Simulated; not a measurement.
Computed with an electronic-structure code, DFT PBE, scalar-relativistic, plane waves, PAW. Settings: cutoff 420 eV, Γ-centred meshes spaced at most about 0.3 Å⁻¹, and about 0.25 Å⁻¹ or finer for metals (2π included), Gaussian smearing. No spin polarisation in the final relaxations.

These are static total energies at zero pressure. All come from trial cells, and lower structures may exist.

Question: Which of these relaxed structures of Y₂HfF is the lowest in energy?
1.

```
CELL_PARAMETERS angstrom
1.72327 -2.87333 0.00000
1.72327 2.87333 0.00000
0.00000 0.00000 9.15948
ATOMIC_POSITIONS crystal
Y 0.50000 0.50000 0.28664
Y 0.50000 0.50000 0.71336
Hf 0.00000 0.00000 0.00000
F 0.00000 0.00000 0.50000
```

2.

```
CELL_PARAMETERS angstrom
5.43905 0.00000 0.00000
0.00000 5.43905 0.00000
0.00000 0.00000 3.23999
ATOMIC_POSITIONS crystal
Y 0.00000 0.50000 0.50000
Y 0.50000 0.00000 0.50000
Hf 0.50000 0.50000 0.00000
F 0.00000 0.00000 0.00000
```

3.

```
CELL_PARAMETERS angstrom
3.47239 0.00000 0.00000
0.00000 3.47239 0.00000
0.00000 0.00000 8.82583
ATOMIC_POSITIONS crystal
Y 0.50000 0.50000 0.25107
Y 0.50000 0.50000 0.74893
Hf 0.00000 0.00000 0.00000
F 0.50000 0.50000 0.50000
```

4.

```
CELL_PARAMETERS angstrom
4.73350 0.00000 0.00000
0.00000 4.73350 0.00000
0.00000 0.00000 8.64463
ATOMIC_POSITIONS crystal
Y 0.00000 0.50000 0.67042
Y 0.50000 0.00000 0.32958
Y 0.50000 0.50000 0.00000
Y 0.00000 0.00000 0.00000
Hf 0.50000 0.00000 0.71822
Hf 0.00000 0.50000 0.28178
F 0.00000 0.50000 0.00769
F 0.50000 0.00000 0.99231
```

Answer: 3. It has space group P4/mmm (No. 123); the next, 1, with space group Cmmm (No. 65), lies 215 meV/atom higher. Counting Hf or Y atoms around F (for each partner element, those within 1.25 times its shortest distance or 1.15 times the sum of covalent radii, where it is the nearest in units of that sum or under 1.3), the lowest has F 2 and the next has F 4.

Spin–orbit coupling, which can matter for Hf, is left out. In P4/mmm at 26.6 Å³/atom, Cmmm, P4/mmm at 24.0 Å³/atom an odd number of electrons in the primitive cell allows no gap without spin; a larger cell or a magnetic state could open one. A magnetic state wasn't ruled out in cells without spin, among them P4/mmm at 26.6 Å³/atom, Cmmm, P4/nmm, P4/mmm at 24.0 Å³/atom. Cells relaxed within their symmetry can be saddle points. Some candidate types were left out of the draw beforehand, so a known form may be missing.

Timing: 4 of the runs behind this (PBE cell relaxation; inputs of 4 to 8 atoms) needed 27 s to 3.7 min of wall time each, on one thread of AMD EPYC 9R45 (Zen 5). Launch command: `dft run input.yaml --threads 1 --pin off --max-ram 2560MiB --backend cpu --events-out ev --progress --plain --runs-dir out`. The hosts were shared with other jobs. The program was a development build.
